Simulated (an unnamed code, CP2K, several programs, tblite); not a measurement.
Energy against volume for Ga2PN, ordered on the zincblende lattice (R3m) with 4 atoms a cell, at fixed shape and fractional coordinates, computed by several methods (PBE and r2SCAN, where shown, with plane waves in the unnamed code); the cell shown is that of r2SCAN. With free coordinates or axes held, a curve is too stiff, and on another method's shape its minimum isn't the method's own volume. It is trigonal, R3m (No. 160); conventional cell a = 3.522 Å, c = 17.450 Å, 15.63 Å³ an atom. N has 4 Ga at 1.95–2.11 Å; P has 4 Ga at 2.25–2.34 Å; Ga has 3 N at 2.11 Å and 1 P at 2.34 Å; Ga has 1 N at 1.95 Å and 3 P at 2.25 Å. Note: simulated data, non-magnetic, for a generated structure that need not be the stable one. Energies count from each curve's lowest point; fits are third-order Birch-Murnaghan.

```
N P Ga
1.0
     1.76122    1.01684    5.81678
    -1.76122    1.01684    5.81678
     0.00000   -2.03368    5.81678
N P Ga
1 1 2
Direct
  0.00071 0.00071 0.00071
  0.50122 0.50122 0.50122
  0.63539 0.63539 0.63539
  0.11268 0.11268 0.11268
```

**Question.** r2SCAN, on the shape of its own relaxed cell, gives
```
V (Å³/atom)  E (meV/atom)
     14.688         23.85
     15.157          5.62
     15.626          0.00
     16.095          5.09
     16.563         19.28
```
What equilibrium volume and bulk modulus follow?

**Answer.** V₀ = 15.62 Å³ an atom and B₀ = 122 GPa.

GFN2-xTB (tblite), on the shape of the cell shown, as a cluster of 108 atoms at the zone centre:
```tsv
V (Å³/atom)	E (meV/atom)
13.751	197.76
14.688	84.10
15.626	23.29
16.563	0.00
17.501	2.41
```
V₀ = 16.91 Å³ an atom and B₀ = 70 GPa.

**Question.** PBE, on the shape of its own relaxed cell, gives

| V (Å³/atom) | E (meV/atom) |
| --- | --- |
| 15.183 | 21.50 |
| 15.668 | 5.12 |
| 16.152 | 0.00 |
| 16.637 | 4.45 |
| 17.121 | 16.97 |

What equilibrium volume and bulk modulus follow?

**Answer.** V₀ = 16.16 Å³ an atom and B₀ = 105 GPa.

PBE/SZV (CP2K), on the shape of the cell shown:
```
V (Å³/atom)  E (meV/atom)
     13.751        276.05
     14.688        106.87
     15.626         36.69
     16.563          0.00
     17.501          0.27
```
The points scatter about a smooth fit, a numerical artefact, so no fit is quoted.

GFN1-xTB (tblite), on the shape of the cell shown, as a cluster of 108 atoms at the zone centre:
```tsv
V (Å³/atom)	E (meV/atom)
13.751	431.08
14.688	228.22
15.626	102.45
16.563	31.63
17.501	0.00
```
The lowest point is an end point, so the minimum isn't bracketed.

Wall-clock times, where recorded: PBE single point in the unnamed code (5 runs, 4 atoms), 4.1 to 5.4 s each on 2 threads; r2SCAN single point in the unnamed code (5 runs, 4 atoms), 13 to 15 s each on 2 threads. They ran on Arm Neoverse V1. The hosts were shared with other jobs. The unnamed code was a development build.
